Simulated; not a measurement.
**GaP: from pressures at one cell to lattice constants**

Space group Fm-3m (No. 225). a = 5.161 Å, b = 5.161 Å, c = 5.161 Å, α = 90.00°, β = 90.00°, γ = 90.00°
| atom | site | symmetry | x | y | z |
| --- | --- | --- | --- | --- | --- |
| Ga | 4a | m-3m | 0.0000 | 0.0000 | 0.0000 |
| P | 4b | m-3m | 0.5000 | 0.0000 | 0.0000 |

The runs use the primitive cell with vectors (0.000, 2.580, 2.580), (2.580, 0.000, 2.580), (2.580, 2.580, 0.000) Å, to which the k mesh refers.

The cell was built from the rocksalt type and relaxed in the same program, and has space group Fm-3m; it needn't be a known or the stable phase.

All-electron LAPW, scalar-relativistic.

The runs use a Γ-centred 12×12×12 k mesh, Fermi–Dirac smearing of 0.05 eV, basis error target 1 meV/atom, no spin polarisation.

With PBE, a Birch–Murnaghan fit over five volumes gives V0 = 17.19 Å³/atom, B0 = 86.9 GPa and B0′ = 4.66. At the listed cell (17.18 Å³/atom) the functionals give these pressures:

| functional | P (GPa) |
| --- | --- |
| PBE | 0.02 |
| LDA | -5.71 |
| PBEsol | -3.70 |
| r²SCAN | -2.28 |

Task: Taking the stiffness at this cell, B = B0 + B0′P = 87.0 GPa, to hold for all functionals, estimate each one's zero-pressure volume for this shape.

Result: Murnaghan's form from the cell, V0 = V (1 − B0′P/B)^(−1/B0′), gives LDA 16.23, PBEsol 16.53, r²SCAN 16.76 Å³/atom, against 17.19 for PBE; in length, LDA -1.9 %, PBEsol -1.3 %, r²SCAN -0.8 % from PBE. Each functional's own stiffness differs, by 20 to 30 % at times, and the shifts of volume are uncertain by as much.

Task: A second LDA run at V/V(cell) = 0.96 gives -2.25 GPa. Use both LDA points to improve its estimate.

Result: The mean modulus over that step is −ΔP/Δln V = 85 GPa. A Murnaghan curve with the same B0′ through both points has B0 = 103 GPa and V0 = 16.12 Å³/atom, which replaces the first estimate of 16.23.

Task: A second r²SCAN run at V/V(cell) = 1.04 gives -5.39 GPa. Use both r²SCAN points to improve its estimate.

Result: The mean modulus over that step is −ΔP/Δln V = 79 GPa. A Murnaghan curve with the same B0′ through both points has B0 = 97 GPa and V0 = 16.76 Å³/atom, which confirms the first estimate of 16.76.

Timing: 10 timed runs behind this (inputs of 2 atoms) took 3.3 to 17 s of wall time each (median 8 s), on one thread (processor not recorded). The program was a development build.
